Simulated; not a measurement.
Level of theory: DFT PBE, scalar-relativistic, plane waves, PAW. All cells share a 420 eV cutoff and Γ-centred k meshes spaced at most about 0.3 Å⁻¹ (about 0.25 or finer for metals, 2π included). No spin polarisation in the final relaxations.

These are static total energies at zero pressure.

Two relaxed structures of MgZn5Te6:

A.

```
CELL_PARAMETERS angstrom
4.10357 0.00000 0.00000
-2.05179 3.55380 0.00000
0.00000 0.00000 20.15465
ATOMIC_POSITIONS crystal
Mg 0.00000 0.00000 0.00000
Zn 0.33333 0.66667 0.82950
Zn 0.66667 0.33333 0.66463
Zn 0.00000 0.00000 0.50000
Zn 0.33333 0.66667 0.33537
Zn 0.66667 0.33333 0.17050
Te 0.00000 0.00000 0.74699
Te 0.33333 0.66667 0.58234
Te 0.66667 0.33333 0.41766
Te 0.00000 0.00000 0.25301
Te 0.33333 0.66667 0.08862
Te 0.66667 0.33333 0.91138
```

B.

```
CELL_PARAMETERS angstrom
4.09846 0.00000 0.00000
0.00000 4.09846 0.00000
0.00000 0.00000 17.51932
ATOMIC_POSITIONS crystal
Mg 0.00000 0.00000 0.00000
Zn 0.00000 0.00000 0.66449
Zn 0.50000 0.50000 0.83059
Zn 0.50000 0.50000 0.16941
Zn 0.00000 0.00000 0.33551
Zn 0.50000 0.50000 0.50000
Te 0.00000 0.00000 0.82885
Te 0.50000 0.50000 0.00000
Te 0.00000 0.00000 0.17115
Te 0.50000 0.50000 0.33640
Te 0.00000 0.00000 0.50000
Te 0.50000 0.50000 0.66360
```

Question: Which placement of the atoms is lower in energy, and by how much?

Answer: They are level within the accuracy (2 meV/atom apart, with B the lower in these runs). The two share one framework of sites and differ in which element sits where. A has Mg and Zn ordered on rock salt sites, space group P-3m1 (No. 164), 24.5 Å³/atom and no gap on its mesh; B has Mg and Zn ordered on rock salt sites, space group P4/mmm (No. 123), 24.5 Å³/atom and no gap. Counting Te atoms around Mg and Zn (those within 1.25 times the shortest such distance or 1.15 times the sum of covalent radii), A and B both have Mg 6, Zn 6. In A, around Mg lie 6 Te at 2.97 Å; around Zn on a site of symmetry 3m lie 6 Te at 2.89 Å; Te on its first site has 6 Zn at 2.89 Å; 4 more sites not described. In B, Mg has 6 Te at 2.90–3.00 Å; Zn on a site of symmetry 4mm has 6 Te at 2.88–2.90 Å; Te on a site of symmetry 4mm has 5 Zn at 2.88–2.90 Å and 1 Mg at 3.00 Å; 5 more sites not described. Both come from invented guesses.

For metals, differences of a few meV/atom aren't resolved. Spin–orbit coupling, which can matter for Te, is left out. Cells relaxed within their symmetry can be saddle points.

Timing: of two of the runs behind this (PBE cell relaxation; inputs of 12 atoms), the shorter needed 3 min of wall time and the longer 4.2 min, on one thread of Intel Xeon 6975P-C (Granite Rapids). Launch command: `dft run input.yaml --threads 1 --pin off --max-ram 2560MiB --backend cpu --events-out ev --progress --plain --runs-dir out`. The hosts were shared, so the times are rough. The program was a development build.
